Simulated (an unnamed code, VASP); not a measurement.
YN in VASP and in the unnamed code

POSCAR

```
YN
1.0
    4.0389404261      0.0000000000      0.0000000000
   -2.0194702131      3.4978250134      0.0000000000
    0.0000000000      0.0000000000      4.9288389593
Y N
2 2
Direct
    0.3333333333      0.6666666667     -0.0624156564
    0.6666666667      0.3333333333      0.4375843436
    0.3333333333      0.6666666667      0.4374156564
    0.6666666667      0.3333333333      0.9374156564
```

INCAR.step1

```
SYSTEM = YN
  PREC = Accurate
  ENCUT = 520
  ISMEAR = 0
  SIGMA = 0.01
  LREAL = .False.
  LASPH = .True.
  NELM = 100
  NBANDS = 24
  GGA = PE
  ALGO = Normal
  EDIFF = 1E-4
  LWAVE = .True.
  LCHARG = .False.
```

File INCAR.step2:

```
SYSTEM = YN
  PREC = Accurate
  ENCUT = 520
  EDIFF = 1E-6
  ISMEAR = 0
  SIGMA = 0.01
  LREAL = .False.
  LASPH = .True.
  NELM = 100
  ALGO = Normal
  ISIF = 2
  LWAVE = .False.
  LCHARG = .False.
  METAGGA = R2SCAN
  LMIXTAU = .True.
  NBANDS = 24
  ISTART = 1
```

The input KPOINTS:

```
Automatic mesh
0
Gamma
  12 12 6
  0 0 0
```

Input for the unnamed code:

```yaml
crystal:
  lattice:
    - [4.0389404261, 0.0, 0.0]
    - [-2.0194702131, 3.4978250134, 0.0]
    - [0.0, 0.0, 4.9288389593]
  atoms:
    - { symbol: "Y", position: [0.3333333333, 0.6666666667, -0.0624156564] }
    - { symbol: "Y", position: [0.6666666667, 0.3333333333, 0.4375843436] }
    - { symbol: "N", position: [0.3333333333, 0.6666666667, 0.4374156564] }
    - { symbol: "N", position: [0.6666666667, 0.3333333333, 0.9374156564] }
kpoints:
  mp_grid: { grid: [12, 12, 6] }
  band_path:
    path:
      - [0.0, 0.0, 0.0]
      - [0.5, 0.0, 0.0]
      - [0.3333333333, 0.3333333333, 0.0]
      - [0.0, 0.0, 0.5]
      - [0.5, 0.0, 0.5]
      - [0.3333333333, 0.3333333333, 0.5]
    npoints: 1
hamiltonian:
  xc: r2scan
scf:
  occupations: { method: fixed }
  n_extra_bands: 5
output:
  forces: true
  stress: true
  eigenvalues: true
  write_density: true
  write_potential: true
  elf: true
  volumetric_format: npy
```

Change from the starting cell: hydrostatic strain +0.5%.

Alike in both runs: task single point; functional r2SCAN; k mesh 12 × 12 × 6; no spin polarisation.

|  | VASP | unnamed code |
| --- | --- | --- |
| version | VASP 6.6.1 | unnamed code |
| potentials or method | VASP PAW PBE potentials, release 64 (Y_sv, N) | plane waves, PAW |
| plane-wave cutoff (eV) | 520 | 500 |
| occupations | gaussian, width 0.01 eV | fixed |
| valence electrons in the cell | 32 | 32 |

```csv
,VASP,unnamed code,unnamed code less VASP
gap on the k mesh at the Fermi level (eV),1.14,1.12,-0.012
pressure (GPa),-1.9,-2.0,-0.08
largest component of the traceless stress (GPa),0.13,0.10,-0.029
```

Caveats: the PAW data sets were made with another functional, which shifts forces and pressure a little (VASP). A k mesh can miss the band edges.

How long it took:

|  | VASP | unnamed code |
| --- | --- | --- |
| wall time | not given | 13 s |
| run on | 1 core | 2 threads |
| processor | Intel Xeon 6975P-C (Granite Rapids) | not recorded |
| launch command | `mpirun -np 1 vasp_std > vasp.out` | `dft run input.yaml --threads 2 --pin off --max-ram 2211MiB --backend cpu --events-out ev --progress --plain --runs-dir out` |

Each run was timed once on a host shared with other jobs, which can slow it. A run may also have computed things that aren't shown. The unnamed code was a development build. These times show the scale of the cost.
